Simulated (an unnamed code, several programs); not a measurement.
InAs in the 4H polytype structure, relaxed with r2SCAN in the unnamed code (plane waves, PAW): the symmetry is P6_3mc (No. 186, hexagonal); a = 4.315 Å, c = 14.132 Å in the conventional setting, 28.49 Å³ an atom. Around In lie 4 As at 2.64 Å; around In lie 4 As at 2.64–2.65 Å; around As lie 4 In at 2.64 Å; around As lie 4 In at 2.64–2.65 Å. The cell was then scaled with its shape and fractional coordinates held, which makes it stiffer than a relaxed compression. Simulation only: spin-unpolarised, and no claim that this is the phase found in nature.

| V (Å³/atom) | E (meV/atom) |
| --- | --- |
| 26.780 | 20.59 |
| 28.490 | 0.00 |
| 29.345 | 4.17 |
| 30.199 | 15.89 |

**Question.** Pass a cubic E = c₀ + c₁u + c₂u² + c₃u³, with u = V − 28.703 Å³, through these points.

**Answer.** c₀ = 0.25, c₁ = +2.447, c₂ = 5.976, c₃ = -0.4151 (meV and Å³).

**Question.** Where is the minimum, and what bulk modulus follows?

**Answer.** dE/du = 0 at u = -0.201, so V₀ = 28.50 Å³. B = V₀ d²E/dV² = 28.50 × (2c₂ + 6c₃u) = 28.50 × 12.451 = 355 meV/Å³, and 1 meV/Å³ is 0.16022 GPa: 57 GPa. A third-order Birch-Murnaghan fit to all five points gives 28.49 Å³ and 56 GPa.

**Question.** Predict the energy and the pressure at the withheld volume, 27.635 Å³.

**Answer.** With u = -1.068: E ≈ 4.96 meV and P = −dE/dV ≈ +1.88 GPa. The run gives 4.82 meV and, from its stress, +1.87 GPa.

Cost: 5 of the runs behind this (r2SCAN single point; inputs of 8 atoms) needed 18 to 20 s of wall time each (median 19 s), on 2 threads of Arm Neoverse V1. Launch command: `dft run input.yaml --threads 2 --pin off --max-ram 3686MiB --backend cpu --events-out ev --progress --plain --runs-dir out`. The hosts were shared, and the unnamed code was a development build.
